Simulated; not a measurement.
This guess for ZnGe2N3 is about to be relaxed.

```cif
data_structure
_symmetry_space_group_name_H-M 'P4mm'
_symmetry_Int_Tables_number 99
_cell_length_a 3.5146
_cell_length_b 3.5146
_cell_length_c 6.9201
_cell_angle_alpha 90.000
_cell_angle_beta 90.000
_cell_angle_gamma 90.000
_cell_volume 85.48
loop_
_atom_site_label
_atom_site_type_symbol
_atom_site_symmetry_multiplicity
_atom_site_Wyckoff_symbol
_atom_site_fract_x
_atom_site_fract_y
_atom_site_fract_z
_atom_site_occupancy
Zn1 Zn 1 b 0.50000 0.50000 0.46552 1
Ge1 Ge 1 a 0.00000 0.00000 0.25849 1
Ge2 Ge 1 a 0.00000 0.00000 0.02321 1
N1 N 2 c 0.50000 0.00000 0.95344 1
N2 N 1 a 0.00000 0.00000 0.53444 1
```

The calculation used DFT PBE, scalar-relativistic, plane waves, PAW. Cutoff 420 eV, Gaussian smearing, Γ-centred meshes. Cell and atoms relax first on a coarse mesh and then on a finer one. In between, the cell is made exact in the group found at 0.06 Å. In metals the finer mesh still leaves noise of several meV/atom or more. The steps can't lower the symmetry of their start. No spin polarisation.

A guess keeps its type if space group and coordination stay and the shape of the cell changes little (axis ratios within about 15 %, angles within 6°); the volume may change.

Question: Will the relaxed cell still be of the starting type?

Answer: It doesn't keep its type. The symmetry stays P4mm (No. 99). The volume per atom grows by 35.3 %, from 14.2 to 19.3 Å³. The shortest distance goes from 1.63 Å (Ge–Ge) to 1.68 Å (Ge–N). The ratio c/a of the conventional cell changes by a factor of 1.08. Counting neighbours within 15 % of an atom's shortest distance, the start has Ge 1/5, N 1/2, Zn 8 and the end Ge 1/5, N 2/4, Zn 4. In detail, at the end Zn has 4 N at 1.96 Å; Ge on its first site has 1 N at 1.68 Å; around N on a site of symmetry 2mm lie 2 Zn at 1.96 Å and 2 Ge at 2.03 Å; 2 more sites not described.

```cif
data_structure
_symmetry_space_group_name_H-M 'P4mm'
_symmetry_Int_Tables_number 99
_cell_length_a 3.7871
_cell_length_b 3.7871
_cell_length_c 8.0639
_cell_angle_alpha 90.000
_cell_angle_beta 90.000
_cell_angle_gamma 90.000
_cell_volume 115.65
loop_
_atom_site_label
_atom_site_type_symbol
_atom_site_symmetry_multiplicity
_atom_site_Wyckoff_symbol
_atom_site_fract_x
_atom_site_fract_y
_atom_site_fract_z
_atom_site_occupancy
Zn1 Zn 1 b 0.50000 0.50000 0.90625 1
Ge1 Ge 1 a 0.00000 0.00000 0.31878 1
Ge2 Ge 1 a 0.00000 0.00000 0.75266 1
N1 N 2 c 0.50000 0.00000 0.84211 1
N2 N 1 a 0.00000 0.00000 0.52663 1
```

Energies over the elements count from the elements' standard structures at the same level (N₂ as a molecule), with no fitted energy shifts.

Question: At what energy does it end?

Answer: +0.69 eV/atom. A positive value: parting into the elements would lower its energy.

The last run used a 10×10×6 mesh (in the run's order of axes) for its 6-atom cell and Gaussian smearing of 0.10 eV. Weakly bound directions are ill-defined at this level, which has no dispersion term. An odd number of electrons in the primitive cell allows no gap without spin; a larger cell or a magnetic state could open one. A structure relaxed within its symmetry needn't be a true minimum. Another cell of ZnGe2N3 relaxed alike, in P-3m1, lies 298 meV/atom lower, so this cell isn't the stable form at this level.

In counts of neighbours, a slash parts the counts of unlike sites.

Wall time of the runs with 6 atoms in the input, where recorded: PBE single point, 4.5 s; PBE cell relaxation (4 runs), 14 s to 9.4 min each. They ran on one thread of Intel Xeon 6975P-C (Granite Rapids). Launch command: `dft run input.yaml --threads 1 --pin off --max-ram 2560MiB --backend cpu --events-out ev --progress --plain --runs-dir out`. Each time covers all that its run computed. The hosts were shared, so the times are rough. The program was a development build.
